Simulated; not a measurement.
2 distorted cells of Ag, built from a rock-salt lattice with a pair of atoms on one site. PBE on full-potential LAPW: scalar relativity, no spin–orbit coupling, point nucleus. k-points 2×2×2 (half-step shift), Fermi–Dirac smearing of 0.15 eV. The mesh is coarse, so the numbers hold for this sampling and aren't converged over the zone. For a metal, stress, forces and moments on so few k-points can be far from the converged ones. On this fcc-type cell the shift lowers the mesh's symmetry. No spin polarisation. The cell's electron count is odd, so a run with spin could end lower.

Question: Order these from lowest to highest E − TS per atom, as computed on this mesh.
A.
24.60 Å³ an atom
```xyz
3
Lattice="-3.1229 0.0831 3.4306 -0.0308 3.4428 3.4828 -3.1894 3.4571 0.0166" Properties=species:S:1:pos:R:3 pbc="T T T"
Ag   -4.4652    4.1740    3.1182
Ag   -6.8124    6.8782    5.7343
Ag   -8.3353    8.5510    7.4503
```
B.
18.15 Å³ an atom
```xyz
3
Lattice="-2.9456 -0.1832 2.9195 0.0953 2.9407 2.8315 -2.9431 3.0262 -0.1807" Properties=species:S:1:pos:R:3 pbc="T T T"
Ag   -1.4503    1.8952    2.7685
Ag   -3.6629    4.0354    4.6486
Ag   -5.0614    5.3397    5.9713
```

Answer: A (lowest), B (+0.53 eV an atom).

From the lowest up, pressure and r.m.s. force: 1.6 GPa, 0.70 eV/Å; 34.8 GPa, 3.68 eV/Å.
